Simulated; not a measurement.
input.yaml

```yaml
crystal:
  lattice:
    - [2.2848713188, 0.0, 0.0]
    - [0.0, 2.2848713188, 0.0]
    - [0.0, 0.0, 2.2848713188]
  atoms:
    - { symbol: Co, position: [0.0, 0.0, 0.0] }
hamiltonian:
  xc: pbe
  pseudopotentials:
    kind: paw_fr
    paw:
      Co: "pseudopotentials/Co.paw"
basis:
  ecutwfc: 420
  fft_grid_basis: typed
kpoints:
  mp_grid: { grid: [14, 14, 14], shift: [0, 0, 0] }
magnetization:
  noncollinear: true
  spin_orbit: true
scf:
  occupations: { method: fermi_dirac, width: 0.1 }
output:
  write_density: true
  write_potential: true
  elf: true
  volumetric_format: npy
```

Output

```
Engine: dft, x86_64-unknown-linux-gnu
Pseudopotentials: kind: paw_fr
Pseudopotential: Co, paw_fr, valence charge 17, recommended cutoff 420 eV (normal) 
Functional definition: PBE
  parameter kappa = 0.804
  parameter beta = 0.06672455060314922
  exchange = pbe_x(kappa = kappa, mu = beta*pi^2/3)
  correlation = pbe_c(beta = beta)
non-collinear run that drives no moment, with spin-orbit: no starting moment large enough to seed its density (crystal.atoms[].spin), no starting occupations that ask for one, no magnetisation constraint and no magnetic field, so the semilocal B_xc is pinned to zero
Crystal: 1 atoms, lattice volume = 11.928 Å³
Basis set: ecut = 420 eV, 251 PW (Γ)
Bands: 26, of which v1, the nominal top of the filled ones, is band 17 counted from 1 (16 counted from 0)
Symmetry: 48 space group operations + 48 with time reversal
Magnetic group: BNS 221.93 (UNI 1595), of the structure as read, at distance tolerance 2.3e-5 Å
k-points: 120 of 2744
Projection manifold: j_resolved (fully-relativistic pseudo-atomic orbitals)
Non-local potential: Co, projectors of the file, l = 0: 3, l = 1: 4, l = 2: 6, l = 3: 2
PAW form: soft (Blöchl's): semilocal exchange-correlation on the pseudo side does not see the compensation charge
PAW one-centre angular grid: Co, 590 points (default); XC on 64 Gauss nodes
Initial density: superposition of atomic densities (chi_scale 0.1, normalization cell)
Initial wavefunctions: pseudopotential atomic-orbital guess
Functional: x = pbe(κ = 0.804, μ = 0.2195149727645171), c = pbe(β = 0.06672455060314922)
SCF iter   1: F=—  HF=-5125.417121 eV  |F-HF|=—  |Δ(HF+E_count)|=         —  Δρ=2.23e-2  dr2=5.74e-2  dr2_m=0.00e0 (ungated)  ethr=3.10e-3  |M|=0.00e0 ∫|m|=0.00e0 μB  |m|>n=0.0e0 m-floor=0.0e0 τ_xc=0.0e0  β_m=0.30  ⟨swp⟩=6.6  Hψ=7603  notcnv=0  defer=62
SCF iter   2: F=—  HF=-5125.406327 eV  |F-HF|=—  |Δ(HF+E_count)|=   1.08e-2  Δρ=1.40e-2  dr2=1.81e-2  dr2_m=0.00e0 (ungated)  ethr=3.38e-4  |M|=0.00e0 ∫|m|=0.00e0 μB  |m|>n=0.0e0 m-floor=0.0e0 τ_xc=0.0e0  β_m=0.44  ⟨swp⟩=2.8  Hψ=2783  notcnv=0  defer=308
SCF iter   3: F=—  HF=-5125.401541 eV  |F-HF|=—  |Δ(HF+E_count)|=   4.79e-3  Δρ=9.81e-3  dr2=1.12e-2  dr2_m=0.00e0 (ungated)  ethr=1.07e-4  |M|=0.00e0 ∫|m|=0.00e0 μB  |m|>n=0.0e0 m-floor=0.0e0 τ_xc=0.0e0  β_m=0.49  ⟨swp⟩=2.2  Hψ=2435  notcnv=0  defer=308
SCF iter   4: F=—  HF=-5125.399172 eV  |F-HF|=—  |Δ(HF+E_count)|=   2.37e-3  Δρ=7.96e-4  dr2=5.73e-5  dr2_m=0.00e0 (ungated)  ethr=6.58e-5  |M|=0.00e0 ∫|m|=0.00e0 μB  |m|>n=0.0e0 m-floor=0.0e0 τ_xc=0.0e0  β_m=0.59  ⟨swp⟩=2.1  Hψ=2026  notcnv=0  defer=308
SCF iter   5: F=—  HF=-5125.399077 eV  |F-HF|=—  |Δ(HF+E_count)|=   9.49e-5  Δρ=1.38e-3  dr2=1.13e-4  dr2_m=0.00e0 (ungated)  ethr=3.37e-7  |M|=0.00e0 ∫|m|=0.00e0 μB  |m|>n=0.0e0 m-floor=0.0e0 τ_xc=0.0e0  β_m=0.79  ⟨swp⟩=2.0  Hψ=2483  notcnv=0  defer=308
SCF iter   6: F=-5125.399078 eV  HF=-5125.399078 eV  |F-HF|=1.73e-8  |Δ(HF+E_count)|=   1.34e-6  Δρ=4.16e-5  dr2=4.36e-8  dr2_m=0.00e0 (ungated)  ethr=5.88e-10  |M|=0.00e0 ∫|m|=0.00e0 μB  |m|>n=0.0e0 m-floor=0.0e0 τ_xc=0.0e0  ⟨swp⟩=6.2  Hψ=7407  notcnv=0
SCF 1 converged in 6 iterations: F = -5125.399078 eV  dr2 = 4.36e-8
SCF converged after 6 iterations
Magnetization: |M| = 0.0000 μB,  M = (+0.0000, +0.0000, +0.0000) μB
Absolute magnetization: 0.0000 μB (∫|m|)
  site 0: m = (+0.0000, +0.0000, +0.0000) μB, |m| = 0.0000 μB  (R = 0.94 Å)
Free energy (F): -5125.399078 eV
Harris-Foulkes:  -5125.399078 eV  (|F-HF|=1.73e-8)
Internal energy: -5125.306778 eV  (E = F + TS)
E sigma→0 (E₀):  -5125.352928 eV
Entropy (-TS):   -0.092300 eV (-92.300 meV/atom)
Fermi energy:    16.598535 eV
--- Per-component energies (eV) ---
  E_band       = -275.684546
  E_kinetic    = 455.532035
  E_local      = -3065.646852  (includes V_loc(G=0)·N_el)
  E_nonlocal   = 457.339557
  E_hartree    = 1287.812783
  E_xc         = -158.419450
  E_vxc        = -204.400948  (∫ρ·V_xc dr)
  E_paw        = -1518.101850  (= ΣΔE_a)
  E_vpaw       = -494.142226  (= ΣTr[D̂ρ^β])
  E_aug_tail   = 0.000077  (compensation charges beyond the density's cutoff)
  E_ewald      = -2583.823079
  E_smearing   = -0.092300  (= −TS)
  E_closure    = 0.000000  (closes the sum)
  Σ components = -5125.399078   (vs F -5125.399078, Δ=0.00e0)
--- Band table (eV; the first three rows and the last of 120) ---
  k-point 0: bands = ["-78.2941", "-78.2941", "-42.6120", "-42.6120", "-40.7554", "-40.7554", "-40.7554", "-40.7554", "8.3040", "8.3040", "12.9881", "12.9881", "12.9881", "12.9881", "17.0417", "17.0417", "17.0417", "17.0417", "17.1704", "17.1704", "36.4805", "36.4805", "36.7191", "36.7191", "36.7191", "36.7191"]
  k-point 1: bands = ["-78.2914", "-78.2914", "-42.6175", "-42.6175", "-40.7692", "-40.7692", "-40.7536", "-40.7536", "8.4636", "8.4636", "13.0138", "13.0138", "13.0708", "13.0708", "16.9691", "16.9691", "17.0093", "17.0093", "17.1355", "17.1355", "34.7883", "34.7883", "36.7836", "36.7836", "36.9383", "36.9383"]
  k-point 2: bands = ["-78.2835", "-78.2835", "-42.6335", "-42.6335", "-40.8072", "-40.8072", "-40.7485", "-40.7485", "8.9301", "8.9301", "13.0866", "13.0866", "13.3096", "13.3096", "16.7703", "16.7703", "16.8405", "16.8405", "17.1201", "17.1201", "31.8206", "31.8206", "37.4218", "37.4218", "37.5793", "37.5793"]
  k-point 119: bands = ["-78.1324", "-78.1324", "-42.9115", "-42.9115", "-41.0847", "-41.0847", "-41.0847", "-41.0847", "13.3090", "13.3090", "13.3090", "13.3090", "13.3979", "13.3979", "18.0637", "18.0637", "18.0637", "18.0637", "29.0093", "29.0093", "29.3796", "29.3796", "29.3796", "29.3796", "29.9623", "29.9623"]
```

Launched by

```sh
dft run input.yaml --threads 1 --pin off --max-ram 3584MiB --backend cpu --events-out ev --progress --plain --runs-dir out
```

On 1 thread of Intel(R) Xeon(R) Platinum 8259CL CPU @ 2.50GHz (Skylake/Cascade Lake) (shared host) this took about 14 s of wall time and 11 s of CPU time.
